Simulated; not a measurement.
# Dielectric response of Ga2O3 (0001) films, part 3 of 7

Wanted: ε of corundum Ga2O3 (0001) by finite fields on slabs, and the band edges against the vacuum where run.

Plane-wave DFT, PBEsol, built-in PAW (the session's first sound run).

So far, gap on the k-mesh (eV): 3.17 in steps 2, 3, 4 and 5.

### Step 7. Relaxing in the field, 15 atoms, field 0.05 V/Å

This step: plane-wave DFT, PBEsol, built-in PAW.

Now the atoms may follow the field. A weak field makes forces of meV/Å to tens of meV/Å, so the force tolerance is set well below the usual one.

input.yaml

```yaml
crystal:
  lattice:
    - [4.9799999995, 0.0, 0.0]
    - [-2.4899999998, 4.3128065104, 0.0]
    - [0.0, 0.0, 24.1330333333]
  atoms:
    - { symbol: Ga, position: [0.6666666667, 0.3333333333, 0.4076738341] }
    - { symbol: O, position: [0.3035440381, -0.0170140615, 0.4063320739] }
    - { symbol: O, position: [0.0170140615, 0.3205580996, 0.4063320739] }
    - { symbol: O, position: [0.6794419004, 0.6964559619, 0.4063320739] }
    - { symbol: Ga, position: [0.3333333333, 0.6666666667, 0.443758291] }
    - { symbol: Ga, position: [0.0, 0.0, 0.4561939556] }
    - { symbol: O, position: [0.0159126948, 0.6666666431, 0.4999999928] }
    - { symbol: O, position: [0.3333333569, 0.3492460517, 0.4999999928] }
    - { symbol: O, position: [0.6507539483, 0.9840873052, 0.4999999928] }
    - { symbol: Ga, position: [0.6666666667, 0.3333333333, 0.5438060467] }
    - { symbol: Ga, position: [0.3333333333, 0.6666666667, 0.5562417154] }
    - { symbol: O, position: [0.9872247623, 0.3503473856, 0.5936679211] }
    - { symbol: O, position: [0.6496526144, 0.6368773767, 0.5936679211] }
    - { symbol: O, position: [0.3631226233, 0.0127752377, 0.5936679211] }
    - { symbol: Ga, position: [0.0, 0.0, 0.5923261941] }
kpoints:
  mp_grid: { grid: [6, 6, 1] }
hamiltonian:
  xc: pbesol
scf:
  occupations: { method: fixed }
  convergence: { dr2_threshold: 1.0e-10 }
efield:
  axis: 3
  dipole_correction: true
  ramp_position: 0.97
  ramp_width: 0.06
  amplitude: 0.05
relax:
  f_tol: 0.0006
  max_steps: 70
output:
  write_potential: true
  write_density: true
  volumetric_format: npy
```

Started as:

```bash
$ dft run input.yaml --threads 16 --pin off --max-ram 32768MiB --backend cpu --events-out ev --progress --plain --runs-dir out
```

Numbers of over 12 decimals in the logs are rounded to 6 here.

The log of the run:

```text
[...]
Crystal: 15 atoms, lattice volume = 518.324 Å³
Basis set: ecut = 420 eV, 10131 PW (Γ), exchange–correlation on 72×72×324 points (8 copies of the dense FFT grid, shifted against one another)
Bands: 81, of which v1, the nominal top of the filled ones, is band 66 counted from 1 (65 counted from 0)
Symmetry: 3 space group operations
k-points: 8 of 36 (time reversal used)
[...]
SCF iter   1: F=—  HF=-27522.001758 eV  |F-HF|=—  |Δ(HF+E_count)|=         —  Δρ=9.00e-2  dr2=4.10e1  ethr=3.10e-3  p=0.042 e·Å  D=1.45e-2 V/Å  ΔV_dip=-0.35 eV  dr2_dipole=2.32e-4  V_vac-E_F(+/−)=12.09/11.34 eV  ⟨swp⟩=5.0  Hψ=2404  notcnv=0  defer=93
[...]
SCF iter  14: F=-27509.797161 eV  HF=-27509.797161 eV  |F-HF|=5.09e-11  |Δ(HF+E_count)|=  2.80e-10  Δρ=1.31e-7  dr2=3.56e-11  ethr=1.00e-12  p=0.032 e·Å  D=1.10e-2 V/Å  ΔV_dip=-0.27 eV  dr2_dipole=1.22e-14  V_vac-E_F(+/−)=7.57/6.74 eV  ⟨swp⟩=7.0  Hψ=3842  notcnv=0
SCF 1 converged in 14 iterations: F = -27509.797161 eV  dr2 = 3.56e-11
[...]
relax step   1: F+E_penalty+E_count = -27509.79716106 eV  Δ(F+E_penalty+E_count) = +0.000e0 eV  max|allowed force component| = 3.506e-2 eV/Å  Δτ_max = 0.0000 Å  (14 SCF iters, accepted)
[...]
SCF iter   9: F=-27509.797440 eV  HF=-27509.797440 eV  |F-HF|=1.09e-11  |Δ(HF+E_count)|=  1.09e-11  Δρ=8.02e-8  dr2=2.37e-11  ethr=1.00e-12  p=0.041 e·Å  D=1.44e-2 V/Å  ΔV_dip=-0.35 eV  dr2_dipole=1.50e-12  V_vac-E_F(+/−)=7.53/6.78 eV  ⟨swp⟩=7.9  Hψ=3694  notcnv=0
SCF 2 converged in 9 iterations: F = -27509.797440 eV  dr2 = 2.37e-11
relax step   2: F+E_penalty+E_count = -27509.79743993 eV  Δ(F+E_penalty+E_count) = -2.789e-4 eV  max|allowed force component| = 6.445e-3 eV/Å  Δτ_max = 0.0057 Å  (9 SCF iters, accepted)
SCF iter   1: F=—  HF=-27509.797415 eV  |F-HF|=—  |Δ(HF+E_count)|=         —  Δρ=8.39e-5  dr2=3.93e-5  ethr=3.59e-7  p=0.041 e·Å  D=1.44e-2 V/Å  ΔV_dip=-0.35 eV  dr2_dipole=9.09e-6  V_vac-E_F(+/−)=7.53/6.78 eV  ⟨swp⟩=2.1  Hψ=1331  notcnv=0  defer=104
[...]
SCF iter   7: F=-27509.797464 eV  HF=-27509.797464 eV  |F-HF|=4.58e-10  |Δ(HF+E_count)|=  5.46e-11  Δρ=1.77e-7  dr2=7.61e-11  ethr=1.00e-12  p=0.043 e·Å  D=1.52e-2 V/Å  ΔV_dip=-0.37 eV  dr2_dipole=1.51e-12  V_vac-E_F(+/−)=7.52/6.79 eV  ⟨swp⟩=6.4  Hψ=4414  notcnv=0
SCF 3 converged in 7 iterations: F = -27509.797464 eV  dr2 = 7.61e-11
relax step   3: F+E_penalty+E_count = -27509.79746351 eV  Δ(F+E_penalty+E_count) = -2.358e-5 eV  max|allowed force component| = 9.120e-3 eV/Å  Δτ_max = 0.0012 Å  (7 SCF iters, accepted)
[...]
relax step   4: F+E_penalty+E_count = -27509.79747190 eV  Δ(F+E_penalty+E_count) = -8.392e-6 eV  max|allowed force component| = 8.153e-3 eV/Å  Δτ_max = 0.0008 Å  (7 SCF iters, accepted)
[...]
relax step   5: F+E_penalty+E_count = -27509.79747762 eV  Δ(F+E_penalty+E_count) = -5.720e-6 eV  max|allowed force component| = 3.388e-3 eV/Å  Δτ_max = 0.0008 Å  (7 SCF iters, accepted)
[...]
relax step   6: F+E_penalty+E_count = -27509.79747900 eV  Δ(F+E_penalty+E_count) = -1.383e-6 eV  max|allowed force component| = 1.266e-3 eV/Å  Δτ_max = 0.0003 Å  (6 SCF iters, accepted)
[...]
relax step   7: F+E_penalty+E_count = -27509.79746735 eV  Δ(F+E_penalty+E_count) = +1.165e-5 eV  max|allowed force component| = 6.962e-3 eV/Å  Δτ_max = 0.0018 Å  (8 SCF iters, rejected (line search))
[...]
relax step   8: F+E_penalty+E_count = -27509.79747928 eV  Δ(F+E_penalty+E_count) = -2.810e-7 eV  max|allowed force component| = 6.387e-4 eV/Å  Δτ_max = 0.0002 Å  (8 SCF iters, accepted)
SCF iter   1: F=—  HF=-27509.797479 eV  |F-HF|=—  |Δ(HF+E_count)|=         —  Δρ=6.37e-6  dr2=1.07e-7  ethr=1.10e-9  p=0.044 e·Å  D=1.55e-2 V/Å  ΔV_dip=-0.37 eV  dr2_dipole=2.01e-9  V_vac-E_F(+/−)=7.52/6.79 eV  ⟨swp⟩=3.0  Hψ=1783  notcnv=0  defer=104
[...]
SCF iter   5: F=-27509.797479 eV  HF=-27509.797479 eV  |F-HF|=1.38e-10  |Δ(HF+E_count)|=  4.55e-10  Δρ=1.08e-7  dr2=4.34e-11  ethr=1.00e-12  p=0.044 e·Å  D=1.55e-2 V/Å  ΔV_dip=-0.37 eV  dr2_dipole=6.01e-16  V_vac-E_F(+/−)=7.52/6.79 eV  ⟨swp⟩=8.0  Hψ=4112  notcnv=0
SCF 9 converged in 5 iterations: F = -27509.797479 eV  dr2 = 4.34e-11
relax step   9: F+E_penalty+E_count = -27509.79747931 eV  Δ(F+E_penalty+E_count) = -2.527e-8 eV  max|allowed force component| = 4.002e-4 eV/Å  Δτ_max = 0.0001 Å  (5 SCF iters, accepted)
NSCF: frozen V_eff on 8 k-points
[...]
SCF converged after 5 iterations
[...]
Free energy (F): -27509.797479 eV
[...]
Internal energy: -27509.797479 eV  (E = F + TS)
E sigma→0 (E₀):  -27509.797479 eV
Fermi energy:    -2.683063 eV
Dipole field:    D = 0.015451 V/Å  (p = 0.044257 e·Å, saw-weighted, corrected)
Work function:   not extracted (applied field tilts the vacuum); planar V_es + V_field profile in the machine report
[...]
--- Forces (eV/Å), atoms counted from 1 ---
  atom   1  Ga    -0.00000000    -0.00000000    -0.00007565
  atom   2  O     -0.00006479    -0.00026505     0.00007133
  atom   3  O      0.00026193     0.00007642     0.00007133
  atom   4  O     -0.00019714     0.00018863     0.00007133
  atom   5  Ga     0.00000000    -0.00000000    -0.00032470
  atom   6  Ga    -0.00000000    -0.00000000    -0.00040023
  atom   7  O     -0.00004879     0.00000730    -0.00010778
  atom   8  O      0.00001807    -0.00004590    -0.00010778
  atom   9  O      0.00003072     0.00003860    -0.00010778
  atom  10  Ga     0.00000000    -0.00000000     0.00029285
  atom  11  Ga    -0.00000000     0.00000000     0.00038805
  atom  12  O     -0.00008120    -0.00003758     0.00001250
  atom  13  O      0.00007315    -0.00005153     0.00001250
  atom  14  O      0.00000805     0.00008911     0.00001250
  atom  15  Ga    -0.00000000     0.00000000     0.00019063
  max |Σ_I F_I| component: 8.89e-7 eV/Å
--- Band table (eV; the first three rows and the last of 8) ---
  k-point 0: bands = [... 62 lower, -2.7993, -2.7993, -2.7228, -2.7228, 0.4857, 1.8967, 3.4427, 3.9392, ... 11 higher]
  k-point 1: bands = [... 62 lower, -2.9303, -2.8712, -2.7929, -2.7588, 1.1017, 2.2300, 3.6198, 4.0165, ... 11 higher]
  k-point 2: bands = [... 62 lower, -3.0979, -2.9706, -2.8892, -2.8528, 2.2496, 2.7914, 3.8086, 3.8938, ... 11 higher]
  k-point 7: bands = [... 62 lower, -3.1018, -2.8552, -2.8446, -2.8392, 3.0006, 3.0490, 3.7947, 3.8163, ... 11 higher]
--- Relaxed structure (9 steps of the walk, 8 accepted, 0 SCFs on fresh bases) ---
  F+E_penalty+E_count = -27509.79747931 eV   max|allowed force component| = 4.002e-4 eV/Å
  atoms:
    - { symbol: Ga, position: [0.666667, 0.333333, 0.408030] }
    - { symbol: O, position: [0.303482, -0.016950, 0.406292] }
    - { symbol: O, position: [0.016950, 0.320432, 0.406292] }
    - { symbol: O, position: [0.679568, 0.696518, 0.406292] }
    - { symbol: Ga, position: [0.333333, 0.666667, 0.443654] }
    - { symbol: Ga, position: [0, 0, 0.456210] }
    - { symbol: O, position: [0.015748, 0.666316, 0.499915] }
    - { symbol: O, position: [0.333684, 0.349432, 0.499915] }
    - { symbol: O, position: [0.650568, 0.984252, 0.499915] }
    - { symbol: Ga, position: [0.666667, 0.333333, 0.543817] }
    - { symbol: Ga, position: [0.333333, 0.666667, 0.556144] }
    - { symbol: O, position: [0.987349, 0.350396, 0.593622] }
    - { symbol: O, position: [0.649604, 0.636953, 0.593622] }
    - { symbol: O, position: [0.363047, 0.012651, 0.593622] }
    - { symbol: Ga, position: [-1.376683571297607e-19, 0, 0.592657] }
```

Wall time 24 s (16 threads of Arm Neoverse V1, shared host); peak memory 1.9 GiB; 5.8 min of CPU time.

Step by step:

```
step  energy less that of the first step (eV)  largest force component (eV/Å)
   1                                   0.0000                          0.0351
   2                                  -0.0003                          0.0064
   3                                  -0.0003                          0.0091
   4                                  -0.0003                          0.0082
   5                                  -0.0003                          0.0034
   6                                  -0.0003                          0.0013
   7                                  -0.0003                          0.0070
   8                                  -0.0003                          0.0006
   9                                  -0.0003                          0.0004
```

Relaxation step 7 was tried and not accepted.

The run keeps the 3 symmetry operations that it works with, so distortions that break them were not tested.

The relaxed structure:

```xyz
15
Lattice="4.9800 0.0000 0.0000 -2.4900 4.3128 0.0000 0.0000 0.0000 24.1330" Properties=species:S:1:pos:R:3
Ga    2.4900    1.4376    9.8470
O     1.5535   -0.0731    9.8051
O    -0.7135    1.3820    9.8051
O     1.6499    3.0039    9.8051
Ga    0.0000    2.8752   10.7067
Ga    0.0000    0.0000   11.0097
O    -1.5807    2.8737   12.0645
O     0.7917    1.5070   12.0645
O     0.7890    4.2449   12.0645
Ga    2.4900    1.4376   13.1240
Ga    0.0000    2.8752   13.4215
O     4.0445    1.5112   14.3259
O     1.6490    2.7471   14.3259
O     1.7765    0.0546   14.3259
Ga    0.0000    0.0000   14.3026
```

This step gave:

```yaml
gap_on_the_k_mesh: 3.169 eV
dipole_along_the_normal: 0.04426 e·Å
```

The relaxation took 9 steps and lowered the energy by 3.2e-4 eV; the largest force on the free atoms ends at 4.0e-4 eV/Å.

The dipole is 0.0443 e·Å, and the gap on the mesh 3.169 eV.

### Step 8. Relaxing in the field, 15 atoms, field -0.05 V/Å

The opposite sign, again from the field-free geometry; the difference of the two cancels what relaxes without a field.

Changes to input.yaml since step 7:

```diff
@@ -33,3 +33,3 @@
   ramp_width: 0.06
-  amplitude: 0.05
+  amplitude: -0.05
 relax:
```

The log of the run:

```text
[...]
Crystal: 15 atoms, lattice volume = 518.324 Å³
Basis set: ecut = 420 eV, 10131 PW (Γ), exchange–correlation on 72×72×324 points (8 copies of the dense FFT grid, shifted against one another)
Bands: 81, of which v1, the nominal top of the filled ones, is band 66 counted from 1 (65 counted from 0)
Symmetry: 3 space group operations
k-points: 8 of 36 (time reversal used)
[...]
- { symbol: O, position: [0.332983, 0.349082, 0.500085] }
    - { symbol: O, position: [0.650918, 0.983901, 0.500085] }
    - { symbol: Ga, position: [0.666667, 0.333333, 0.543790] }
    - { symbol: Ga, position: [0.333333, 0.666667, 0.556346] }
    - { symbol: O, position: [0.987099, 0.350283, 0.593708] }
    - { symbol: O, position: [0.649717, 0.636816, 0.593708] }
    - { symbol: O, position: [0.363184, 0.012901, 0.593708] }
    - { symbol: Ga, position: [1.446608150833586e-19, 0, 0.591970] }
[key lines of the parts left out:]
SCF converged after 5 iterations
Free energy (F): -27509.797479 eV
Fermi energy:    -2.683065 eV
Dipole field:    D = -0.015450 V/Å  (p = -0.044256 e·Å, saw-weighted, corrected)
```

Elapsed: 24 s, on 16 threads; peak memory 1.9 GiB; 5.9 min of CPU time.

Step by step:

(Unchanged from step 7.)

Relaxation step 7 was tried and not accepted.

Forces are held to the 3 operations that the run works with; a distortion that breaks them can't arise in this run.

The relaxation took 9 steps and lowered the energy by 3.2e-4 eV; the largest force on the free atoms ends at 4.1e-4 eV/Å.

The dipole is -0.0443 e·Å, and the gap on the mesh 3.169 eV.

### Step 9. Response with the atoms relaxed, 15 atoms, units 3

This step: plane-wave DFT, PBEsol, built-in PAW; response to a field along the normal, atoms relaxed.

The two relaxed runs give the static response.

Numbers from this step:

* equivalent conductor thickness p/(ε₀AE): 7.457 Å

Local field over the applied field, running mean. From the potentials at -0.05 and 0.05 V/Å; running mean over 2.238 Å, taken twice. Local field over applied field against z:

z (Å), local field over applied field and a bar from the least value:
```
      5.0       1.00 ##############################
      5.5       1.00 ##############################
      6.0       1.00 ##############################
      6.5       1.00 ##############################
      7.0       1.00 ##############################
      7.5       0.90 ###########################
      8.0       0.71 #######################
      8.5       0.44 ################
      9.0       0.14 #########
      9.5      -0.12 ##
     10.0      -0.21 
     10.5      -0.12 ##
     11.0       0.03 ######
     11.5       0.21 ##########
     12.0       0.33 #############
     12.5       0.25 ###########
     13.0       0.08 #######
     13.5      -0.08 ###
     14.0      -0.20 
     14.5      -0.16 #
     15.0       0.05 ######
     15.5       0.36 ##############
     16.0       0.65 #####################
     16.5       0.85 ##########################
     17.0       0.98 #############################
     17.5       1.00 ##############################
     18.0       1.00 ##############################
     18.5       1.00 ##############################
     19.0       1.00 ##############################
```

The induced dipole is that of a conductor 7.46 Å thick.

### Step 10. Relaxing the film, 20 atoms, units 4

This step: plane-wave DFT, PBEsol, built-in PAW.

System of this step: Ga2O3 (0001), 4 units. The cell holds 20 atoms: 8 Ga and 12 O. Cell: a = 4.980 Å, b = 4.980 Å, c = 26.371 Å, α = 90.0°, β = 90.0°, γ = 120.0°. It derives from Ga2O3 (corundum Ga2O3). Vacuum lies along c.

The next thickness, treated alike, so that differences show the interior and the faces cancel.

input.yaml

```yaml
crystal:
  lattice:
    - [4.98, 0.0, 0.0]
    - [-2.49, 4.31280651, 0.0]
    - [0.0, 0.0, 26.3713666667]
  atoms:
    - { symbol: Ga, position: [0.66666667, 0.33333333, 0.341279241] }
    - { symbol: O, position: [0.305, 0.0, 0.3726838832] }
    - { symbol: O, position: [0.0, 0.305, 0.3726838832] }
    - { symbol: O, position: [0.695, 0.695, 0.3726838832] }
    - { symbol: Ga, position: [0.33333333, 0.66666667, 0.4040885253] }
    - { symbol: Ga, position: [0.0, 0.0, 0.4261566522] }
    - { symbol: O, position: [0.02833333, 0.66666667, 0.4575612944] }
    - { symbol: O, position: [0.33333333, 0.36166667, 0.4575612944] }
    - { symbol: O, position: [0.63833333, 0.97166667, 0.4575612944] }
    - { symbol: Ga, position: [0.66666667, 0.33333333, 0.4889659365] }
    - { symbol: Ga, position: [0.33333333, 0.66666667, 0.5110340635] }
    - { symbol: O, position: [0.97166667, 0.33333333, 0.5424387056] }
    - { symbol: O, position: [0.66666667, 0.63833333, 0.5424387056] }
    - { symbol: O, position: [0.36166667, 0.02833333, 0.5424387056] }
    - { symbol: Ga, position: [0.0, 0.0, 0.5738433478] }
    - { symbol: Ga, position: [0.66666667, 0.33333333, 0.5959114747] }
    - { symbol: O, position: [0.695, 0.0, 0.6273161168] }
    - { symbol: O, position: [0.0, 0.695, 0.6273161168] }
    - { symbol: O, position: [0.305, 0.305, 0.6273161168] }
    - { symbol: Ga, position: [0.33333333, 0.66666667, 0.658720759] }
kpoints:
  mp_grid: { grid: [6, 6, 1] }
hamiltonian:
  xc: pbesol
scf:
  occupations: { method: fixed }
  convergence: { dr2_threshold: 1.0e-09 }
efield:
  axis: 3
  dipole_correction: true
  ramp_position: 0.97
  ramp_width: 0.06
relax:
  f_tol: 0.003
  max_steps: 100
output:
  write_potential: true
  write_density: true
  volumetric_format: npy
```

The log of the run:

```text
[...]
Crystal: 20 atoms, lattice volume = 566.398 Å³
Basis set: ecut = 420 eV, 11051 PW (Γ), exchange–correlation on 72×72×360 points (8 copies of the dense FFT grid, shifted against one another)
Bands: 108, of which v1, the nominal top of the filled ones, is band 88 counted from 1 (87 counted from 0)
Symmetry: 3 space group operations
[...]
- { symbol: O, position: [0.357532, 0.022405, 0.543406] }
    - { symbol: Ga, position: [0, -1.4879224451385822e-19, 0.580851] }
    - { symbol: Ga, position: [0.666667, 0.333333, 0.595541] }
    - { symbol: O, position: [0.698014, 0.014966, 0.628808] }
    - { symbol: O, position: [-0.014966, 0.683048, 0.628808] }
    - { symbol: O, position: [0.316952, 0.301986, 0.628808] }
    - { symbol: Ga, position: [0.333333, 0.666667, 0.630449] }
[key lines of the parts left out:]
SCF converged after 6 iterations
Free energy (F): -36680.452845 eV
Fermi energy:    -1.509071 eV
Dipole field:    D = -0.000000 V/Å  (p = -0.000000 e·Å, saw-weighted, corrected)
Work function:   Φ+ = 6.9137 eV   Φ− = 6.9136 eV
```

It took 43 s on 16 threads; peak memory 2.6 GiB.

Relaxation path:

```
step  energy less that of the first step (eV)  largest force component (eV/Å)
   1                                   0.0000                          5.0853
   2                                  -1.8959                          3.4497
   3                                  -3.0777                          1.5122
   4                                  -3.5362                          0.5188
   5                                  -3.6347                          0.1519
   6                                  -3.6407                          0.1477
   7                                  -3.6426                          0.0433
   8                                  -3.6427                          0.0051
   9                                  -3.6427                          0.0015
```

The run keeps the 3 symmetry operations that it works with, so distortions that break them were not tested.

The atoms that moved most (Å):

```
atom      dx      dy      dz  length
Ga20   0.000   0.000  -0.746   0.746
 Ga1   0.000   0.000   0.746   0.746
 Ga6   0.000   0.000  -0.185   0.185
Ga15   0.000   0.000   0.185   0.185
 O18  -0.045  -0.052   0.039   0.079
 O19   0.067  -0.013   0.039   0.079
 O17  -0.022   0.065   0.039   0.079
  O3   0.045   0.052  -0.039   0.079
```

The relaxed structure:

```cif
data_structure
_symmetry_space_group_name_H-M 'P 1'
_symmetry_Int_Tables_number 1
_cell_length_a 4.9800
_cell_length_b 4.9800
_cell_length_c 26.3714
_cell_angle_alpha 90.000
_cell_angle_beta 90.000
_cell_angle_gamma 120.000
_cell_volume 566.40
loop_
_atom_site_label
_atom_site_type_symbol
_atom_site_fract_x
_atom_site_fract_y
_atom_site_fract_z
_atom_site_occupancy
Ga1 Ga 0.66667 0.33333 0.36955 1
O2 O 0.30199 0.98503 0.37119 1
O3 O 0.01497 0.31695 0.37119 1
O4 O 0.68305 0.69801 0.37119 1
Ga5 Ga 0.33333 0.66667 0.40446 1
Ga6 Ga 0.00000 0.00000 0.41915 1
O7 O 0.02240 0.66487 0.45659 1
O8 O 0.33513 0.35753 0.45659 1
O9 O 0.64247 0.97760 0.45659 1
Ga10 Ga 0.66667 0.33333 0.49099 1
Ga11 Ga 0.33333 0.66667 0.50901 1
O12 O 0.97760 0.33513 0.54341 1
O13 O 0.66487 0.64247 0.54341 1
O14 O 0.35753 0.02240 0.54341 1
Ga15 Ga 0.00000 0.00000 0.58085 1
Ga16 Ga 0.66667 0.33333 0.59554 1
O17 O 0.69801 0.01497 0.62881 1
O18 O 0.98503 0.68305 0.62881 1
O19 O 0.31695 0.30199 0.62881 1
Ga20 Ga 0.33333 0.66667 0.63045 1
```

The relaxation took 9 steps and lowered the energy by 3.6 eV; the largest force on the free atoms ends at 0.0015 eV/Å.

The gap is 2.94 eV, with the valence edge 6.91 eV and the conduction edge 3.98 eV under the upper vacuum level.

(Continued in part 4 of 7.)

[Logs are printed without paths, hosts, clocks, repeated set-up lines and the standing remarks that a program may print on its own settings, such as how far it seeks lower states.]

[Hosts, paths, dates, database ids (printed as entryN), source tags and the programs' standing remarks are cut or masked in the printed files.]

[Maps of the electrostatic potential energy from the program leave out the sawtooth potential of an applied field or a dipole correction, so their vacuum need not be flat; planar profiles and work functions include it.]
